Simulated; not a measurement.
**Structure relaxation of RhAu₂**

Computed with an electronic-structure code, DFT PBE, scalar-relativistic, plane waves, PAW. Cutoff 420 eV, Γ-centred k mesh, Gaussian smearing, no spin polarisation in the final step.

The start puts RhAu₂ on the cubic Laves (C15) structure type (Fd-3m, No. 227), with Rh in place of Mg, Au in place of Cu, at a guessed volume.

```
Rh Au
1.0
     0.00000    3.68641    3.68641
     3.68641    0.00000    3.68641
     3.68641    3.68641    0.00000
Rh Au
2 4
Direct
  0.00000 0.00000 0.00000
  0.25000 0.25000 0.25000
  0.62500 0.62500 0.62500
  0.12500 0.62500 0.62500
  0.62500 0.62500 0.12500
  0.62500 0.12500 0.62500
```

Steps on the 4×4×4 mesh (6 atoms). 5 of 5 steps are shown, and the free energy counts from the last. Trial steps that were taken back and renewals of the plane-wave basis can be among the rows.

```csv
step,ΔF (meV/atom),V (Å³/atom),P (GPa)
1,56.3,16.70,14.25
2,30.8,19.26,-7.59
3,1.6,18.29,-1.55
4,0.5,18.05,0.25
5,0.0,18.05,0.23
```

A final relaxation ran on a 8×8×8 mesh. The relaxed crystal, Fd-3m (No. 227):

```
Rh Au
1.0
     0.00000    3.78460    3.78460
     3.78460    0.00000    3.78460
     3.78460    3.78460    0.00000
Rh Au
2 4
Direct
  0.00000 0.00000 0.00000
  0.25000 0.25000 0.25000
  0.62500 0.62500 0.62500
  0.12500 0.62500 0.62500
  0.62500 0.62500 0.12500
  0.62500 0.12500 0.62500
```

```yaml
Volume_per_atom: 18.07 Å³
Density: 15.22 g/cm³
Energy_over_the_elements: 0.54 eV/atom
Gap_on_the_8×8×8_mesh: 0 eV (a metal)
```

Formation energies are uncorrected and refer to the elements' standard structures at the same level.

The final run used a 8×8×8 mesh on its 6-atom cell and 0.10 eV smearing. For metals, differences of a few meV/atom aren't resolved. Spin–orbit coupling is left out.

A later test with randomly moved atoms lowered the energy by 365 meV/atom on a coarse mesh, so it isn't stable against such moves and is likely a saddle point held by symmetry.

Cost: 6 runs of about 30 core-minutes in all, on Arm Neoverse V1 (shared hosts).